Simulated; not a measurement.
## Structure search: one MgGa₂O₂ candidate

All numbers below come from DFT PBE, scalar-relativistic, plane waves, PAW. Cutoff 420 eV, Gaussian smearing, Γ-centred meshes. Cell and atoms relax first on a coarse mesh, the cell is then made exact in the group found at 0.06 to 0.08 Å, and last on a converged mesh; the steps can't lower the symmetry of their start. No spin polarisation.

A trial structure of MgGa₂O₂ was built thus: species swapped into a database cell of Na2NiO2 (Immm, No. 71), with Ga on the Na sites and Mg on the Ni sites. Its size is a rough estimate.

```
Mg Ga O
1.0
    -1.45597    2.30907    4.89515
     1.45597   -2.30907    4.89515
     1.45597    2.30907   -4.89515
Mg Ga O
1 2 2
Direct
  0.00000 0.00000 0.00000
  0.32114 0.32114 0.00000
  0.67886 0.67886 0.00000
  0.13078 0.63078 0.50000
  0.86922 0.36922 0.50000
```

The zero of energy is the elements' standard structures at the same level (O₂ as a molecule); no fitted shifts are applied.

**Question.** Which structure results?

**Answer.** The symmetry stays Immm (No. 71). The volume per atom grows by 58.3 %, from 13.2 to 20.8 Å³. The shortest distance goes from 1.94 Å (Mg–O) to 2.02 Å (Mg–O). Conventional cell: a = 2.889 Å, b = 6.990 Å, c = 10.321 Å. Mg has 4 O at 2.02 Å; Ga has 2 O at 2.10 Å; O is surrounded by 2 Mg at 2.02 Å and 2 Ga at 2.10 Å.

Space group Immm (No. 71). a = 2.889 Å, b = 6.990 Å, c = 10.321 Å, α = 90.00°, β = 90.00°, γ = 90.00°
```tsv
atom	site	symmetry	x	y	z
Mg	2a	mmm	0.0000	0.0000	0.0000
Ga	4i	mm2	0.5000	0.5000	0.7841
O	4j	mm2	0.0000	0.5000	0.6365
```

**Question.** Give its energy and gap.

**Answer.** The formation energy is −1.225 eV/atom. The gap on the 14×14×14 mesh of the 5-atom cell is 0.59 eV.

The last run used Gaussian smearing of 0.02 eV. No dispersion correction is applied, so the spacing and binding between layers, chains or molecules are poorly described. Kohn–Sham gaps at this level usually fall short of measured ones. A structure relaxed within its symmetry needn't be a true minimum. Another cell of the same search, in P-3m1, lies 251 meV/atom lower, so this cell isn't the stable form at this level.

Timing: 4 of the runs behind this (PBE cell relaxation; inputs of 5 atoms) needed 47 s to 15 min of wall time each, on one thread of Arm Neoverse V2. Launch command: `dft run input.yaml --threads 1 --pin off --max-ram 2560MiB --backend cpu --events-out ev --progress --plain --runs-dir out`. The hosts were shared, and the program was a development build.
